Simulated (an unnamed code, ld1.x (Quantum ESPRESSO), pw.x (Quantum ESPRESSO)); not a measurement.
## From atom to crystal: TM potential for Zr

- Element: zirconium (Zr)
- Generator: ld1.x (Quantum ESPRESSO) 7.5
- Type: norm-conserving Troullier–Martins (Kleinman–Bylander form)
- Functional: LDA (PW92)
- Relativity: scalar-relativistic
- Frozen core: [Ar] 3d10 4s2
- Valence charge: 10
- Reference configuration: 4p6 4d2 5s1.5 5p0 (charge +0.5)
- Partial waves: 4p (bound): rc 1.40 bohr; 4d (bound): rc 2.70 bohr; 5s (bound): rc 2.90 bohr
- Local potential: the s channel
- Core correction: none

Crystal test: sc Zr in pw.x 7.5, no spin, 12³ k-points, Fermi–Dirac smearing 0.01 Ry, cutoffs 120/480 Ry. The reference is all-electron LAPW (unnamed code) with the same functional, mesh and smearing; V0 and B0 come from Birch–Murnaghan fits to the pressures at five volumes. Errors are pseudo minus all-electron; Δ is the rms difference of the E(V) curves that follow from these fits, minima aligned, over ±6 % about the mean V0. Mesh and smearing are coarse, so the numbers serve the comparison and aren't converged zero-temperature values; the lattice is a test structure that the element need not adopt.

All-electron: a0 = 2.838 Å (V0 = 22.86 Å³/atom), B0 = 76.9 GPa.

How far does the potential miss the all-electron equation of state?

mean pressure error (GPa): +17.40. The pressure does not cross zero within the volumes sampled, so no fit is given. The largest radius (2.90 bohr) exceeds half the bond length (2.69 bohr), so the spheres overlap, which is one possible source of error among others. This is a poor potential for the solid.

| V (Å³/atom) | P all-electron (GPa) | P pseudo (GPa) |
| --- | --- | --- |
| 21.818 | 3.91 | 24.64 |
| 22.392 | 1.66 | 20.49 |
| 22.966 | -0.34 | 16.84 |
| 23.540 | -2.13 | 13.62 |
| 24.114 | -3.72 | 10.77 |

At the middle volume, how do free energy and pressure move when the wave cutoff is lowered (ecutrho kept at four times it)?

```json
{"cutoff (Ry)": "54", "shift of F (meV/atom)": "+110.9", "shift of P (GPa)": "-0.99"}
{"cutoff (Ry)": "72", "shift of F (meV/atom)": "+85.4", "shift of P (GPa)": "-1.13"}
{"cutoff (Ry)": "96", "shift of F (meV/atom)": "+10.5", "shift of P (GPa)": "-0.67"}
```

Input at the middle volume:

```
&control
  calculation='scf', prefix='x', pseudo_dir='./', outdir='./tmp', tstress=.true., disk_io='none'
/
&system
  ibrav=0, nat=1, ntyp=1, ecutwfc=120, ecutrho=480, nbnd=12,
  occupations='smearing', smearing='fd', degauss=0.01
/
&electrons
  conv_thr=1e-09, mixing_beta=0.4, electron_maxstep=70
/
ATOMIC_SPECIES
Zr 1.0 Zr.UPF
CELL_PARAMETERS angstrom
  2.84246496 0.00000000 0.00000000
  0.00000000 2.84246496 0.00000000
  0.00000000 0.00000000 2.84246496
ATOMIC_POSITIONS crystal
Zr 0.0000 0.0000 0.0000
K_POINTS automatic
12 12 12 0 0 0
```

```bash
pw.x < Zr.scf.in > Zr.scf.out
```

Lines of the output:

```
Message from routine setup:
     using ibrav=0 with symmetry is DISCOURAGED, use correct ibrav instead
     lattice parameter (alat)  =       5.3715  a.u.
     unit-cell volume          =     154.9822 (a.u.)^3
     number of electrons       =        10.00
     number of Kohn-Sham states=           12
     kinetic-energy cutoff     =     120.0000  Ry
     charge density cutoff     =     480.0000  Ry
     scf convergence threshold =      1.0E-09
     Exchange-correlation= PW
     number of k points=    84  Fermi-Dirac smearing, width (Ry)=  0.0100
     iteration #  1     ecut=   120.00 Ry     beta= 0.40
     total energy              =     -60.73846036 Ry
     estimated scf accuracy    <       0.07600673 Ry
     iteration #  2     ecut=   120.00 Ry     beta= 0.40
     total energy              =     -60.73900764 Ry
     estimated scf accuracy    <       0.00912793 Ry
     iteration #  3     ecut=   120.00 Ry     beta= 0.40
     total energy              =     -60.74060797 Ry
     estimated scf accuracy    <       0.00023032 Ry
     iteration #  4     ecut=   120.00 Ry     beta= 0.40
     total energy              =     -60.74061521 Ry
     estimated scf accuracy    <       0.00000220 Ry
     iteration #  5     ecut=   120.00 Ry     beta= 0.40
     total energy              =     -60.74061559 Ry
     estimated scf accuracy    <       0.00000017 Ry
     iteration #  6     ecut=   120.00 Ry     beta= 0.40
     the Fermi energy is    13.1688 ev
!    total energy              =     -60.74061560 Ry
     estimated scf accuracy    <          9.5E-10 Ry
     smearing contrib. (-TS)   =      -0.00550780 Ry
     The total energy is F=E-TS. E is the sum of the following terms:
     one-electron contribution =      -7.20842148 Ry
     hartree contribution      =       8.13280568 Ry
     xc contribution           =      -8.83797307 Ry
     ewald contribution        =     -52.82151892 Ry
     convergence has been achieved in   6 iterations
          total   stress  (Ry/bohr**3)                   (kbar)     P=      168.44
     Message from routine punch:
     Nothing written, as per user request (disk_io='none')
```

The run at the middle volume (84 k-points, 6 iterations) took about 15 s on one core of a shared host (AMD EPYC 9R14, 192 threads, 1480 GiB, load 32).
